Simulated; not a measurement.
An input:

```yaml
crystal:
  lattice:
    - [3.9382145505, 0.0, 0.0]
    - [-1.9691072752, 3.4105938463, 0.0]
    - [0.0, 0.0, 13.4482326544]
  atoms:
    - { symbol: Nd, position: [1.0, 1.0, 0.0], spin: 3.946 }
    - { symbol: Nd, position: [1.0, 1.0, 0.5], spin: 3.946 }
    - { symbol: Nd, position: [0.3333333333, 0.6666666667, 0.75], spin: -3.856 }
    - { symbol: Nd, position: [0.6666666667, 0.3333333333, 0.25], spin: -3.856 }
hamiltonian:
  xc: r2scan
  pseudopotentials:
    kind: paw
    paw:
      Nd: "pseudopotentials/Nd.paw"
basis:
  ecutwfc: 500
  fft_grid_basis: typed
kpoints:
  mp_grid: { grid: [13, 13, 4], shift: [0, 0, 0] }
magnetization:
  spin_polarized: true
scf:
  occupations: { method: fermi_dirac, width: 0.05 }
output:
  stress: true
```

and its output:

```
band count auto-derived: 59 (N_el = 56.0; filled up to band 28; 43 by the electrons, moments and atoms)
Engine: dft, x86_64-unknown-linux-gnu
Pseudopotentials: kind: paw
Pseudopotential: Nd, paw, valence charge 14, recommended cutoff 500 eV (meta_gga) 
Functional definition: r2SCAN
  parameter k0 = 0.174
  parameter k1 = 0.065
  parameter a1 = 4.9479
  exchange = r2scan_x(k0 = k0, k1 = k1, a1 = a1)
  correlation = r2scan_c
Crystal: 4 atoms, lattice volume = 180.632 Å³
Basis set: ecut = 500 eV, 4555 PW (Γ), exchange–correlation on 120×120×400 points (64 copies of the dense FFT grid, shifted against one another)
Bands: 59, of which v1, the nominal top of the filled ones, is band 28 counted from 1 (27 counted from 0)
Symmetry: 24 space group operations
Space group: P63/mmc (ITA 194), of the structure as read, at distance tolerance 5.7e-5 Å
Magnetic group: BNS 194.263 (UNI 1493), of the structure as read, at distance tolerance 5.7e-5 Å
k-points: 63 of 676
Non-local potential: Nd, projectors of the file, l = 0: 3, l = 1: 2, l = 2: 2, l = 3: 3
PAW form: soft (Blöchl's): semilocal exchange-correlation on the pseudo side does not see the compensation charge
PAW frozen core: Nd, regenerated for the run's functional (the file was generated under x = pbe(κ = 0.804, μ = 0.2195149727645171), c = pbe(β = 0.06672455060314922))
PAW one-centre angular grid: Nd, 2702 points (default); XC on 224 Gauss nodes
Initial density: superposition of atomic densities (chi_scale 0.1, normalization cell)
Starting moments: Σ|m| = 15.604 μB on 4 of 4 sites
Initial wavefunctions: pseudopotential atomic-orbital guess
Functional: x = r2scan, c = r2scan; τ floored in thin density (d = 2e-4 eV/Å³)
iter 1 solved again at ethr=1.26e-4 eV; its pass at ethr=3.10e-3 eV (dr2=7.07e-2 eV) is discarded
SCF iter   1: F=—  HF=-29369.119214 eV  |F-HF|=—  |Δ(HF+E_count)|=         —  Δρ=4.92e-2 (↑4.92e-2 ↓4.92e-2)  dr2=6.84e-2  dr2_τ=6.77e-3  dr2_m=3.98e0  M=0.091 μB ∫|m|=15.396 μB  β_m=0.42  ethr=1.26e-4  ⟨swp⟩=5.5  Hψ=43898  notcnv=0  defer=5
Mixer restart at iter 1: flushing history
spin=Collinear: Kerker preconditioning applied to the charge; magnetization (m = ρ↑ − ρ↓) channel mixes plain (no charge-response kernel on spin).
SCF iter   2: F=—  HF=-29371.841776 eV  |F-HF|=—  |Δ(HF+E_count)|=         —  Δρ=3.24e-2 (↑3.24e-2 ↓3.24e-2)  dr2=1.44e-1  dr2_τ=8.46e-2  dr2_m=1.60e0  M=0.064 μB ∫|m|=15.641 μB  β_m=0.44  ethr=1.22e-4  ⟨swp⟩=4.0  Hψ=17115  notcnv=0  defer=1278
Mixer restart at iter 2: flushing history
SCF iter   3: F=—  HF=-29375.069001 eV  |F-HF|=—  |Δ(HF+E_count)|=    3.23e0  Δρ=2.25e-2 (↑2.25e-2 ↓2.22e-2)  dr2=1.78e-1  dr2_τ=2.77e-2  dr2_m=6.78e-1  M=-0.006 μB ∫|m|=15.835 μB  β_m=0.30  ethr=1.22e-4  ⟨swp⟩=3.2  Hψ=15339  notcnv=0  defer=1497  κ⁻¹=1.0e0(r=1)
SCF iter   4: F=—  HF=-29378.579829 eV  |F-HF|=—  |Δ(HF+E_count)|=    3.51e0  Δρ=1.04e-2 (↑1.04e-2 ↓1.01e-2)  dr2=2.06e-1  dr2_τ=5.16e-3  dr2_m=8.53e-2  M=-0.063 μB ∫|m|=16.178 μB  β_m=0.30  ethr=1.22e-4  ⟨swp⟩=3.9  Hψ=16098  notcnv=0  defer=1587  κ⁻¹=7.0e-2(r=2)
SCF iter   5: F=—  HF=-29382.689410 eV  |F-HF|=—  |Δ(HF+E_count)|=         —  Δρ=1.84e-2 (↑1.84e-2 ↓9.05e-3)  dr2=2.03e-1  dr2_τ=1.02e-2  dr2_m=1.74e-1  M=-0.009 μB ∫|m|=16.363 μB  β_m=1.00  ethr=1.22e-4  ⟨swp⟩=3.3  Hψ=14898  notcnv=0  defer=2174  κ⁻¹=7.0e-2(r=2)
SCF iter   6: F=—  HF=-29380.288434 eV  |F-HF|=—  |Δ(HF+E_count)|=    2.40e0  Δρ=4.93e-3 (↑4.93e-3 ↓3.83e-3)  dr2=6.75e-2  dr2_τ=1.02e-3  dr2_m=1.47e-2  M=0.029 μB ∫|m|=16.666 μB  β_m=0.30  ethr=8.93e-5  ⟨swp⟩=4.2  Hψ=15782  notcnv=0  defer=2173  κ⁻¹=7.0e-2(r=2)
SCF iter   7: F=—  HF=-29380.331916 eV  |F-HF|=—  |Δ(HF+E_count)|=   4.35e-2  Δρ=3.72e-3 (↑3.72e-3 ↓3.40e-3)  dr2=4.75e-2  dr2_τ=3.34e-4  dr2_m=8.90e-3  M=0.034 μB ∫|m|=16.743 μB  β_m=0.69  ethr=8.93e-5  ⟨swp⟩=2.7  Hψ=11781  notcnv=0  defer=2495  κ⁻¹=5.5e-3(r=3)
SCF iter   8: F=—  HF=-29380.458426 eV  |F-HF|=—  |Δ(HF+E_count)|=   1.27e-1  Δρ=1.92e-3 (↑1.41e-3 ↓1.92e-3)  dr2=1.32e-2  dr2_τ=7.80e-5  dr2_m=1.87e-3  M=0.121 μB ∫|m|=17.120 μB  β_m=0.30  ethr=8.49e-5  ⟨swp⟩=3.0  Hψ=13303  notcnv=0  defer=2503  κ⁻¹=1.0e-3(r=4)
SCF iter   9: F=—  HF=-29380.515773 eV  |F-HF|=—  |Δ(HF+E_count)|=   5.73e-2  Δρ=1.11e-3 (↑1.05e-3 ↓1.11e-3)  dr2=3.25e-3  dr2_τ=3.49e-5  dr2_m=1.16e-3  M=0.243 μB ∫|m|=17.450 μB  β_m=0.30  ethr=2.37e-5  ⟨swp⟩=3.5  Hψ=16389  notcnv=0  defer=2355  κ⁻¹=6.0e-4(r=5)
SCF iter  10: F=—  HF=-29380.536758 eV  |F-HF|=—  |Δ(HF+E_count)|=   2.10e-2  Δρ=9.14e-4 (↑9.14e-4 ↓9.13e-4)  dr2=1.86e-3  dr2_τ=1.35e-5  dr2_m=9.96e-4  M=0.346 μB ∫|m|=17.622 μB  β_m=0.57  ethr=5.80e-6  ⟨swp⟩=2.7  Hψ=13301  notcnv=0  defer=2353  κ⁻¹=1.1e-4(r=6)
SCF iter  11: F=—  HF=-29380.550313 eV  |F-HF|=—  |Δ(HF+E_count)|=   1.36e-2  Δρ=6.21e-4 (↑6.21e-4 ↓6.04e-4)  dr2=1.30e-3  dr2_τ=8.11e-6  dr2_m=4.18e-4  M=0.462 μB ∫|m|=17.754 μB  β_m=1.00  ethr=3.32e-6  ⟨swp⟩=2.8  Hψ=13034  notcnv=0  defer=2353  κ⁻¹=7.8e-5(r=7)
SCF iter  12: F=—  HF=-29380.556768 eV  |F-HF|=—  |Δ(HF+E_count)|=   6.45e-3  Δρ=3.75e-4 (↑3.75e-4 ↓3.39e-4)  dr2=1.36e-3  dr2_τ=4.84e-6  dr2_m=1.02e-4  M=0.571 μB ∫|m|=17.843 μB  β_m=1.00  ethr=2.32e-6  ⟨swp⟩=2.4  Hψ=11429  notcnv=0  defer=2353  κ⁻¹=4.5e-5(r=8)
SCF iter  13: F=—  HF=-29380.557498 eV  |F-HF|=—  |Δ(HF+E_count)|=   7.30e-4  Δρ=3.13e-4 (↑3.13e-4 ↓2.93e-4)  dr2=1.11e-3  dr2_τ=3.52e-6  dr2_m=5.84e-5  M=0.592 μB ∫|m|=17.863 μB  β_m=1.00  ethr=2.32e-6  ⟨swp⟩=1.6  Hψ=8150  notcnv=0  defer=2342  κ⁻¹=3.4e-5(r=8)
SCF iter  14: F=—  HF=-29380.558738 eV  |F-HF|=—  |Δ(HF+E_count)|=   1.24e-3  Δρ=2.00e-4 (↑1.73e-4 ↓2.00e-4)  dr2=1.58e-4  dr2_τ=1.23e-6  dr2_m=3.68e-5  M=0.668 μB ∫|m|=17.967 μB  β_m=1.00  ethr=1.98e-6  ⟨swp⟩=2.9  Hψ=12915  notcnv=0  defer=2342  κ⁻¹=6.3e-5(r=8)
SCF iter  15: F=—  HF=-29380.559035 eV  |F-HF|=—  |Δ(HF+E_count)|=   2.97e-4  Δρ=1.19e-4 (↑1.19e-4 ↓9.10e-5)  dr2=5.52e-5  dr2_τ=3.47e-7  dr2_m=2.90e-6  M=0.645 μB ∫|m|=17.943 μB  β_m=1.00  ethr=2.83e-7  ⟨swp⟩=2.2  Hψ=11163  notcnv=0  defer=2322  κ⁻¹=6.5e-5(r=8)
SCF iter  16: F=—  HF=-29380.559171 eV  |F-HF|=—  |Δ(HF+E_count)|=   1.35e-4  Δρ=1.11e-4 (↑1.08e-4 ↓1.11e-4)  dr2=4.35e-5  dr2_τ=2.60e-7  dr2_m=9.65e-6  M=0.663 μB ∫|m|=17.952 μB  β_m=1.00  ethr=9.85e-8  ⟨swp⟩=2.1  Hψ=11095  notcnv=0  defer=2322  κ⁻¹=1.7e-4(r=8)
SCF iter  17: F=—  HF=-29380.559404 eV  |F-HF|=—  |Δ(HF+E_count)|=   2.33e-4  Δρ=6.51e-5 (↑6.51e-5 ↓4.84e-5)  dr2=1.30e-5  dr2_τ=6.22e-8  dr2_m=1.33e-6  M=0.664 μB ∫|m|=17.932 μB  β_m=1.00  ethr=7.77e-8  ⟨swp⟩=3.0  Hψ=11616  notcnv=0  defer=2321  κ⁻¹=5.3e-4(r=8)
SCF iter  18: F=—  HF=-29380.559456 eV  |F-HF|=—  |Δ(HF+E_count)|=   5.28e-5  Δρ=5.29e-5 (↑5.29e-5 ↓3.85e-5)  dr2=8.20e-6  dr2_τ=4.21e-8  dr2_m=5.81e-7  M=0.667 μB ∫|m|=17.928 μB  β_m=1.00  ethr=2.33e-8  ⟨swp⟩=2.4  Hψ=10439  notcnv=0  defer=2319  κ⁻¹=4.4e-4(r=8)
SCF iter  19: F=—  HF=-29382.045121 eV  |F-HF|=—  |Δ(HF+E_count)|=         —  Δρ=2.10e-2 (↑2.07e-2 ↓2.10e-2)  dr2=3.36e-1  dr2_τ=2.44e-2  dr2_m=3.61e-1  M=0.559 μB ∫|m|=17.942 μB  β_m=1.00  ethr=1.46e-8  ⟨swp⟩=2.1  Hψ=9617  notcnv=0  defer=2319
Mixer restart at iter 19: flushing history
SCF iter  20: F=—  HF=-29374.304811 eV  |F-HF|=—  |Δ(HF+E_count)|=         —  Δρ=4.67e-3 (↑4.67e-3 ↓3.96e-3)  dr2=5.30e-2  dr2_τ=2.15e-3  dr2_m=1.56e-2  M=0.510 μB ∫|m|=18.185 μB  β_m=1.00  ethr=8.93e-5  ⟨swp⟩=4.5  Hψ=17770  notcnv=0  defer=2226
SCF iter  21: F=—  HF=-29374.343319 eV  |F-HF|=—  |Δ(HF+E_count)|=         —  Δρ=6.52e-3 (↑6.52e-3 ↓5.03e-3)  dr2=6.68e-2  dr2_τ=2.07e-3  dr2_m=2.76e-2  M=0.496 μB ∫|m|=18.247 μB  ethr=8.93e-5  ⟨swp⟩=4.1  Hψ=17338  notcnv=0  defer=1909
Mixer restart at iter 21: flushing history
SCF iter  22: F=—  HF=-29380.559499 eV  |F-HF|=—  |Δ(HF+E_count)|=         —  Δρ=6.35e-5 (↑6.35e-5 ↓3.28e-5)  dr2=1.28e-5  dr2_τ=3.32e-8  dr2_m=1.11e-6  M=0.669 μB ∫|m|=17.926 μB  β_m=1.00  ethr=1.46e-8  ⟨swp⟩=5.5  Hψ=19826  notcnv=0  defer=1122
SCF iter  23: F=—  HF=-29380.559517 eV  |F-HF|=—  |Δ(HF+E_count)|=   1.77e-5  Δρ=4.51e-5 (↑4.51e-5 ↓3.51e-5)  dr2=7.70e-6  dr2_τ=4.02e-8  dr2_m=2.25e-7  M=0.670 μB ∫|m|=17.926 μB  β_m=1.00  ethr=1.46e-8  ⟨swp⟩=2.1  Hψ=10624  notcnv=0  defer=1125  κ⁻¹=1.0e0(r=1)
SCF iter  24: F=—  HF=-29380.559541 eV  |F-HF|=—  |Δ(HF+E_count)|=   2.43e-5  Δρ=4.97e-5 (↑4.97e-5 ↓2.79e-5)  dr2=8.28e-6  dr2_τ=2.86e-8  dr2_m=2.84e-7  M=0.671 μB ∫|m|=17.927 μB  β_m=1.00  ethr=1.37e-8  ⟨swp⟩=2.2  Hψ=9036  notcnv=0  defer=1127  κ⁻¹=1.3e-1(r=2)
Error: SIGTERM received: cancelled by the caller after 24 completed SCF iterations
```

The calculation hadn't finished when its time ran out.

The f occupation was not exhaustively searched.

Time and hardware: the r2SCAN equation of state behind this (4 atoms in its input) was stopped at its time limit after 11 min of wall time on 4 threads (processor not recorded). The program was a development build.
